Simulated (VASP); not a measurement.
Wanted: the native input for a VASP 6.6.1 run.

```
Task                   : single point
Functional             : PBEsol
Potentials or basis    : VASP PAW PBE potentials, release 64 (In_d, Cl)
Cutoff                 : 520 eV
k mesh                 : 6 × 6 × 6
Occupations            : gaussian, width 0.05 eV
Spin                   : no spin polarisation
Dipole correction      : no
Further INCAR settings : ALGO = Fast; EDIFF = 1e-06; NBANDS = 17
```

The structure of InCl lies in POSCAR:

```
InCl
1.0
    0.0000000000      3.0192297479      3.0192297479
    3.0192297479      0.0000000000      3.0192297479
    3.0192297479      3.0192297479      0.0000000000
In Cl
1 1
Direct
    0.0000000000      0.0000000000      0.0000000000
    0.2500000000      0.2500000000      0.2500000000
```

The cell comes from a database or a generator and needn't be the stable form of this composition.

One way to write it, as run:

INCAR

```
PREC     = Accurate       # precision mode
ENCUT    = 520            # plane-wave cutoff, eV
EDIFF    = 1E-6           # SCF threshold, eV
ISMEAR   = 0              # smearing method
SIGMA    = 0.05           # smearing width, eV
LREAL    = False          # projectors in reciprocal space
LASPH    = True           # aspherical terms in the spheres
NELM     = 100            # most SCF steps
ALGO     = Fast           # electronic algorithm
ISIF     = 2              # what is computed and relaxed
LWAVE    = False          # write WAVECAR
LCHARG   = True           # write CHGCAR
GGA      = PS             # functional
LELF     = True           # ELF
LVHAR    = True         
NBANDS   = 17             # bands
```

KPOINTS

```
regular mesh
0
Gamma
  6 6 6
```

Potentials or basis: VASP PAW PBE potentials, release 64 (In_d, Cl).

Run with:

```bash
$ cat potpaw_PBE.64/In_d/POTCAR potpaw_PBE.64/Cl/POTCAR > POTCAR
$ mpirun -np 1 vasp_std > vasp.out
```

Results of the run:

```
Pressure               : 16.7 GPa
Band gap on the k mesh : 0.19 eV, indirect (least direct gap 0.45 eV)
```

Caveat: so large a pressure means that the cell lies far from this level's equilibrium, or that cutoff or potentials fall short; the potentials were made for another functional, which shifts forces and pressure; spin-orbit coupling is left out, which moves the levels of the heavy elements.

Run time: 9.7 s on 1 thread of Intel(R) Xeon(R) Platinum 8559C (Emerald Rapids), with other jobs on the host, peak memory 0.18 GiB.
